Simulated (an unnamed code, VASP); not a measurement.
Two plane-wave programs on YN

INCAR

```
PREC     = Accurate       # precision mode
ENCUT    = 520            # plane-wave cutoff, eV
EDIFF    = 1E-7           # SCF threshold, eV
ISMEAR   = -1             # smearing method
SIGMA    = 0.02           # smearing width, eV
LREAL    = False          # projectors in reciprocal space
LASPH    = True           # aspherical terms in the spheres
NELM     = 100            # most SCF steps
ALGO     = Normal         # electronic algorithm
ISIF     = 2              # what is computed and relaxed
LWAVE    = False          # write WAVECAR
LCHARG   = True           # write CHGCAR
GGA      = PE             # functional
LELF     = True           # ELF
LVHAR    = True         
NBANDS   = 15             # bands
```

KPOINTS

```
Automatic mesh
0
Gamma
  8 8 8
```

POSCAR

```
YN
1.0
    0.0000000000      2.7640911087      2.6337218759
    2.7640911087      0.0000000000      2.6337218759
    2.7640911087      2.7640911087      0.0000000000
Y N
1 1
Direct
    0.0000000000      0.0000000000      0.0000000000
    0.2500000000      0.2500000000      0.2500000000
```

Input for the unnamed code:

```yaml
crystal:
  lattice:
    - [0.0, 2.7640911087, 2.6337218759]
    - [2.7640911087, 0.0, 2.6337218759]
    - [2.7640911087, 2.7640911087, 0.0]
  atoms:
    - { symbol: "Y", position: [0.0, 0.0, 0.0] }
    - { symbol: "N", position: [0.25, 0.25, 0.25] }
kpoints:
  mp_grid: { grid: [8, 8, 8] }
  band_path:
    path:
      - [0.0, 0.0, 0.0]
      - [-0.5, -0.5, 0.0]
      - [-0.375, -0.375, 0.25]
      - [-0.375, 0.0, 0.375]
      - [0.0, 0.0, 0.5]
      - [-0.5, -0.25, 0.25]
    npoints: 1
hamiltonian:
  xc: pbe
scf:
  occupations: { method: fermi_dirac, width: 0.02 }
  n_extra_bands: 4
output:
  forces: true
  stress: true
  eigenvalues: true
```

Change from the starting cell: biaxial_xy strain +5.0%.

Alike in both runs: task single point; functional PBE; k mesh 8 × 8 × 8; occupations fermi-dirac, width 0.02 eV; no spin polarisation.

```csv
,VASP,unnamed code
version,VASP 6.6.1,unnamed code
potentials or method,"VASP PAW PBE potentials, release 64 (Y_sv, N)","plane waves, PAW"
plane-wave cutoff (eV),520,420
valence electrons in the cell,16,16
```

|  | VASP | unnamed code | unnamed code less VASP |
| --- | --- | --- | --- |
| gap on the k mesh at the Fermi level (eV) | 1.76 | 1.77 | +0.012 |
| pressure (GPa) | -8.7 | -8.6 | +0.09 |
| largest component of the traceless stress (GPa) | 1.14 | 1.14 | -0.003 |

A k mesh can miss the band edges.
